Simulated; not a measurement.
Level of theory: DFT PBE, scalar-relativistic, plane waves, PAW. Cutoff 420 eV, Γ-centred meshes of about 0.25 Å⁻¹ or finer for metals and 0.3 Å⁻¹ for insulators (2π included), Gaussian smearing. No spin polarisation.

These relaxed cells of In₃GaAs₄ both derive from the zinc-blende structure, more or less distorted, and differ in how In and Ga are arranged on its sites.

Cell 1.

```
In Ga As
1.0
    -3.03856    3.03856    6.06899
     3.03856   -3.03856    6.06899
     3.03856    3.03856   -6.06899
In Ga As
3 1 4
Direct
  0.50000 0.50000 0.00000
  0.25000 0.75000 0.50000
  0.75000 0.25000 0.50000
  0.00000 0.00000 0.00000
  0.11742 0.11742 0.47496
  0.64247 0.64247 0.52504
  0.35753 0.88258 0.00000
  0.88258 0.35753 0.00000
```

Cell 2.

```
In Ga As
1.0
     2.14971    1.24113   14.06323
    -2.14971    1.24113   14.06323
     0.00000   -2.48227   14.06323
In Ga As
3 1 4
Cartesian
  0.0000 0.0000 21.1026
  0.0000 0.0000 31.5583
  0.0000 0.0000 10.6450
  0.0000 0.0000 0.0034
  0.0000 0.0000 7.9744
  0.0000 0.0000 18.4330
  0.0000 0.0000 39.7031
  0.0000 0.0000 28.8759
```

**Question.** Which of the two orders is favoured, and by what margin per atom?

**Answer.** Cell 1 (I-42m) is lower; cell 2 (R3m) lies 13 meV/atom higher. Cell 1, 28.0 Å³/atom, no gap on its mesh: In on a site of symmetry -42m has 4 As at 2.69 Å; around In on a site of symmetry -4 lie 4 As at 2.67 Å; Ga has 4 As at 2.51 Å; As is surrounded by 1 Ga at 2.51 Å and 3 In at 2.67–2.69 Å. Cell 2, 28.1 Å³/atom, no gap on its mesh: In on its first site has 4 As at 2.65–2.67 Å; In on its second site has 4 As at 2.65–2.68 Å; Ga is surrounded by 4 As at 2.49–2.59 Å; As on its first site has 4 In at 2.65–2.67 Å; 4 more sites not described.

The zero gap of I-42m, R3m may come from the functional, which often closes small gaps. With atoms moved at random, cell 1 came back. Cell 2 had no clear such test and can be a saddle point. Other orderings may lie lower.

The preference for the I-42m order is probably a matter of strain rather than of bond type, since both cells contain the same proportion of Ga–As and In–As bonds. In I-42m every As has one Ga and three In neighbours, so it can shift towards the smaller Ga and bring all Ga–As bonds to 2.51 Å, with little distortion of the In–As bonds. In R3m, Ga fills whole layers normal to the threefold axis, locked laterally to the wider In–As layers. The three Ga–As bonds lying close to the layer plane are therefore stretched to 2.59 Å, while the axial one stays at 2.49 Å.

The missing gaps are no evidence of metallic behaviour: InAs, GaAs and their alloys are direct-gap semiconductors, and PBE places the s-like conduction-band minimum too low relative to the As p valence band. The margin of 13 meV/atom ranks these two arrangements only, and doesn't show that either resists separation into InAs and GaAs.

Of two of the runs behind this (PBE cell relaxation; inputs of 8 atoms), the shorter took 7.7 min of wall time and the longer 8.4 min, on 1 to 4 threads of Arm Neoverse V1. Launch command of the longer: `dft run input.yaml --threads 4 --pin off --max-ram 10240MiB --backend cpu --events-out ev --progress --plain --runs-dir out`. The hosts were shared with other jobs. The program was a development build.
